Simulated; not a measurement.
# HgSe: from pressures at one cell to lattice constants

```
Hg Se
1.0
     0.00000    3.13078    3.13078
     3.13078    0.00000    3.13078
     3.13078    3.13078    0.00000
Hg Se
1 1
Cartesian
  0.0000 0.0000 0.0000
  1.5654 1.5654 1.5654
```

Conventional cell: a = 6.262 Å, b = 6.262 Å, c = 6.262 Å, α = 90.00°, β = 90.00°, γ = 90.00°. Hg (atom 1) is surrounded by 4 Se at 2.71 Å. Se (atom 2) has 4 Hg at 2.71 Å as nearest neighbours.

The cell was built from the zincblende type and relaxed in the same program, and has space group F-43m; it needn't be a known or the stable phase.

No spin–orbit coupling, which matters for the heavy atoms here.

All-electron LAPW, scalar-relativistic.

Sampling and basis: a Γ-centred 11×11×11 k mesh, Fermi–Dirac smearing of 0.03 eV, basis error target 1 meV/atom, no spin polarisation.

With PBE, a Birch–Murnaghan fit over five volumes gives V0 = 30.66 Å³/atom, B0 = 42.6 GPa and B0′ = 5.07. At the listed cell (30.69 Å³/atom) the functionals give these pressures:

```json
{"functional": "PBE", "P (GPa)": "-0.03"}
{"functional": "LDA", "P (GPa)": "-4.39"}
{"functional": "PBEsol", "P (GPa)": "-2.74"}
{"functional": "r²SCAN", "P (GPa)": "-1.72"}
```

Problem. Taking the stiffness at this cell, B = B0 + B0′P = 42.4 GPa, to hold for all functionals, estimate each one's zero-pressure volume for this shape.

Solution. Murnaghan's form from the cell, V0 = V (1 − B0′P/B)^(−1/B0′), gives PBEsol 29.02, r²SCAN 29.58 Å³/atom, against 30.66 for PBE; in length, PBEsol -1.8 %, r²SCAN -1.2 % from PBE. Each functional's own stiffness differs, by 20 to 30 % at times, and the shifts of volume are uncertain by as much. LDA lies too far from zero pressure for this estimate.

Problem. A second PBEsol run at V/V(cell) = 0.96 gives -1.04 GPa. Use both PBEsol points to improve its estimate.

Solution. The mean modulus over that step is −ΔP/Δln V = 42 GPa. A Murnaghan curve with the same B0′ through both points has B0 = 51 GPa and V0 = 28.84 Å³/atom, which replaces the first estimate of 29.02.

Run times: 9 timed runs behind this (inputs of 2 atoms) needed 33 to 48 s of wall time each (median 37 s), on one thread (processor not recorded). Launch command of the longest: `dft run input.yaml --threads 1 --pin off --max-ram 2048MiB --backend cpu --events-out ev --progress --plain --runs-dir out`. The program was a development build.
